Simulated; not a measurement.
HgS, 2 atoms in the cell. It takes space group P-6m2 (No. 187, hexagonal). Conventional cell: a = 3.646 Å, b = 3.646 Å, c = 5.865 Å, α = 90.00°, β = 90.00°, γ = 120.00°. Hg (site symmetry -6m2) has 6 S at 3.61 Å and 6 Hg at 3.65 Å as nearest neighbours. Around S (site symmetry -6m2) lie 6 Hg at 3.61 Å and 6 S at 3.65 Å. The cell was built by a generator and needn't be a form met in nature.

| Property | Result |
| --- | --- |
| Program | unnamed code |
| Task | relaxation of cell and atoms |
| Functional | revPBE |
| Potentials or basis | built-in PAW |
| Cutoff | 420 eV (not typed: the program's choice for these potentials) |
| k mesh | 8 × 8 × 5 |
| Occupations | fermi-dirac, width 0.05 eV |
| Spin | no spin polarisation |

Potentials or basis: built-in PAW.

Launch:

```console
$ dft run input.yaml --threads 2 --pin off --max-ram 5632MiB --backend cpu --events-out ev --progress --plain --runs-dir out
```

Hardware: 2 threads of Arm Neoverse V2 (shared host).

Estimate the wall time of this run.

It took 23 s on 2 threads of Arm Neoverse V2 (shared host), peak memory 0.35 GiB. Counts: scf iterations 83, plane waves 911, k points 30, bands 17, ion steps 14.
